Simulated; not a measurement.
Theory: DFT PBE, scalar-relativistic, plane waves, PAW. Cutoff 420 eV, Γ-centred meshes of about 0.25 Å⁻¹ or finer for metals and 0.3 Å⁻¹ for insulators (2π included), Gaussian smearing. No spin polarisation.

Temperature and zero-point effects are left out.

Two relaxed structures of La5N:

A.

```xyz
6
Lattice="3.7036 0.0000 0.0000 -1.8518 3.2074 0.0000 0.0000 0.0000 15.9606" Properties=species:S:1:pos:R:3 pbc="T T T"
La    1.8518    1.0691   14.5442
La    0.0000    2.1383    1.4164
La    0.0000    2.1383   10.9439
La    0.0000    0.0000    7.9803
La    1.8518    1.0691    5.0167
N     0.0000    0.0000    0.0000
```

B.

```xyz
6
Lattice="1.8525 1.0695 15.9788 -1.8525 1.0695 15.9788 0.0000 -2.1390 15.9788" Properties=species:S:1:pos:R:3 pbc="T T T"
La    0.0000    0.0000   42.9234
La    0.0000    0.0000   23.9682
La    0.0000    0.0000   14.5648
La    0.0000    0.0000   33.3717
La    0.0000    0.0000    5.0131
N     0.0000    0.0000    0.0000
```

**Question.** Which is lower in energy, and by how much?

**Answer.** B is lower, by 10 meV/atom. A has space group P-3m1 (No. 164), 31.6 Å³/atom and no gap on its mesh; B has space group R-3m (No. 166), 31.7 Å³/atom and no gap. In A, La on a site of symmetry 3m has 3 N at 2.56 Å, 9 La at 3.55–3.70 Å and 3 La at 4.19 Å; La on a second site of symmetry 3m has 9 La at 3.65–3.70 Å and 3 La at 4.19 Å; N is surrounded by 6 La at 2.56 Å; 1 more site not described. In B, La on a site of symmetry 3m has 9 La at 3.67–3.70 Å and 3 La at 4.19 Å; La on a site of symmetry -3m has 12 La at 3.67–3.70 Å; N has 6 La at 2.56 Å; 1 more site not described. Both come from trial cells of a structure search, whose lowest cell (P-3m1, 31.3 Å³/atom) lies 16 meV/atom below the lower of the two.

The k mesh leaves some 4 meV/atom of noise in the energy of each metallic cell. Cells relaxed within their symmetry can be saddle points. Some candidate types were left out of the draw beforehand, so a known form may be missing.

Timing: 3 of the runs behind this (PBE cell relaxation; inputs of 6 to 12 atoms) took 3.1 to 15 min of wall time each, on one thread of Intel Xeon Platinum 8259CL (Skylake/Cascade Lake). Launch command: `dft run input.yaml --threads 1 --pin off --max-ram 2560MiB --backend cpu --events-out ev --progress --plain --runs-dir out`. The hosts were shared, so the times are rough. The program was a development build.
